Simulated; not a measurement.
## How far is this LaSb from the hull?

Computed with an electronic-structure code, DFT PBE, scalar-relativistic, plane waves, PAW. All cells share a 420 eV cutoff and Γ-centred k meshes spaced at most about 0.3 Å⁻¹ (about 0.25 or finer for metals, 2π included). No spin polarisation.

Energies over the elements count from the elements' standard structures at the same level, with no fitted energy shifts.

Temperature and zero-point effects are left out. These runs have no spin–orbit coupling, which can matter for Sb.

The competitors are the elements and 4 reference phases of this chemical system (from databases or known types: La2Sb, La4Sb3, LaSb, LaSb2), relaxed at the same level; other known phases may be missing.

The candidate was reached from: CdAu type (Pmma), changed on relaxing.

```cif
data_structure
_symmetry_space_group_name_H-M 'P4/mmm'
_symmetry_Int_Tables_number 123
_cell_length_a 4.1861
_cell_length_b 4.1861
_cell_length_c 3.4706
_cell_angle_alpha 90.000
_cell_angle_beta 90.000
_cell_angle_gamma 90.000
_cell_volume 60.82
loop_
_atom_site_label
_atom_site_type_symbol
_atom_site_symmetry_multiplicity
_atom_site_Wyckoff_symbol
_atom_site_fract_x
_atom_site_fract_y
_atom_site_fract_z
_atom_site_occupancy
La1 La 1 c 0.50000 0.50000 0.00000 1
Sb1 Sb 1 b 0.00000 0.00000 0.50000 1
```

Question: Where does it stand against these competitors?

Answer: Not the lowest form: another structure of the same formula lies lower. Its formation energy is -1.050 eV/atom. The lowest competing phase at this composition is this:

```csv
phase,space group,source,share of atoms,ΔE_f (eV/atom)
LaSb,Fm-3m (No. 225),Materials Project,1.0000,-1.277
```

The candidate lies 0.23 eV/atom above this phase. The guess has relaxed into a known cell: it matches a Materials Project cell. A listed cell this far over the hull points to a high-pressure or hypothetical entry, or to an error of the functional. It has the tetragonally distorted caesium chloride type.
